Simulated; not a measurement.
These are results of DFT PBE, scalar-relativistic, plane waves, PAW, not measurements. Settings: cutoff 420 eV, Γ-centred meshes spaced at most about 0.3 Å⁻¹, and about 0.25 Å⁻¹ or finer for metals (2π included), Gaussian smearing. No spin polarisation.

All energies are static (0 K, no zero-point motion).

Question: Order these relaxed structures of HfTi3N4 by energy, lowest first, with the energy over the lowest of them.
A.

Space group P4/mmm (No. 123). a = 3.074 Å, b = 3.074 Å, c = 8.676 Å, α = 90.00°, β = 90.00°, γ = 90.00°
```
atom  site  symmetry       x       y       z
  Hf    1a     4/mmm  0.0000  0.0000  0.0000
  Ti    2h       4mm  0.5000  0.5000  0.2637
  Ti    1b     4/mmm  0.0000  0.0000  0.5000
   N    2g       4mm  0.0000  0.0000  0.2558
   N    1d     4/mmm  0.5000  0.5000  0.5000
   N    1c     4/mmm  0.5000  0.5000  0.0000
```

B.

Space group P-6m2 (No. 187). a = 3.002 Å, b = 3.002 Å, c = 10.418 Å, α = 90.00°, β = 90.00°, γ = 120.00°
```csv
atom,site,symmetry,x,y,z
Hf,1f,-6m2,0.6667,0.3333,0.5000
Ti,1e,-6m2,0.6667,0.3333,0.0000
Ti,2h,3m.,0.3333,0.6667,0.7564
N,2g,3m.,0.0000,0.0000,0.6333
N,2g,3m.,0.0000,0.0000,0.1222
```

Answer: A (0 meV/atom), B (100 meV/atom). Counting N atoms around Hf and Ti (those within 1.25 times the shortest such distance or 1.15 times the sum of covalent radii, 1.27 where that leaves under three): A has Hf 6, Ti 6; B has Hf 6, Ti 6. Both come from invented guesses. Shaken at random and relaxed again, A came back.

Spin–orbit coupling, which can matter for Hf, is left out. Cells without such a test can be saddle points. Some types were kept out of the candidates beforehand, so the set may lack a known form.
